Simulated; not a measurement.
**P started on an I site in cubic perovskite CsSnI3, 40 atoms, charge −2**

All numbers come from an electronic-structure code (PAW, plane waves, no spin–orbit coupling) at the single k point (¼, ¼, ¼) without its symmetry partners. The atoms were relaxed with PBEsol in a fixed cell; other functionals are single points on those atoms unless said otherwise. The valence top and gap of the host come from its small cell on a dense mesh, with the band extrema sought between the mesh points, lined up by the mean potential, PBEsol gap 0.15 eV, HSE06 gap 0.52 eV. The charge correction uses an assumed dielectric constant of 30.

Cell: a = 12.314 Å, b = 12.314 Å, c = 12.314 Å, α = 90.00°, β = 90.00°, γ = 90.00°.

Nearest atoms after relaxation, from the placed atom (for vacancies from the middle of the vacant sites): Sn at 2.49 Å, Sn at 2.49 Å.

Chemical potentials μ are those of reference phases of the elements at zero temperature by the same functional (the usual solids, diamond for C, grey Sn, and the molecules H2, N2, O2, F2, Cl2, Br2 and S8).

```csv
functional,E(defect) − E(host) − Σ nμ + q·E_VBM (eV),monopole (eV),alignment (eV),formation energy at E_F = VBM (eV),moment (μB),"wall time, shared host"
PBEsol,1.82,0.22,-0.46,1.58,0 (no spin),12 s on NVIDIA GB200 (relaxation)
```

Estimate the formation energy and moment that HSE06 gives on these atoms.

1.86 eV at E_F = VBM (2.09 eV before the monopole term 0.22 eV and the alignment -0.45 eV), moment 0 (no spin).

How does the monopole term follow by hand for this cubic cell?

q²·α·e²/(4πε₀)/(2εL) with the Madelung constant α = 2.837 and e²/4πε₀ = 14.40 eV·Å: 4 × 2.837 × 14.40 / (2 × 30 × 12.314) = 0.22 eV.

All elements are taken at their own reference at once; growth conditions shift these energies, within the limits that competing phases set.

The ideal cubic host may itself distort, and that gain is in these energies.

One k point and a cell of this size can leave errors of several tenths of an eV in such numbers.
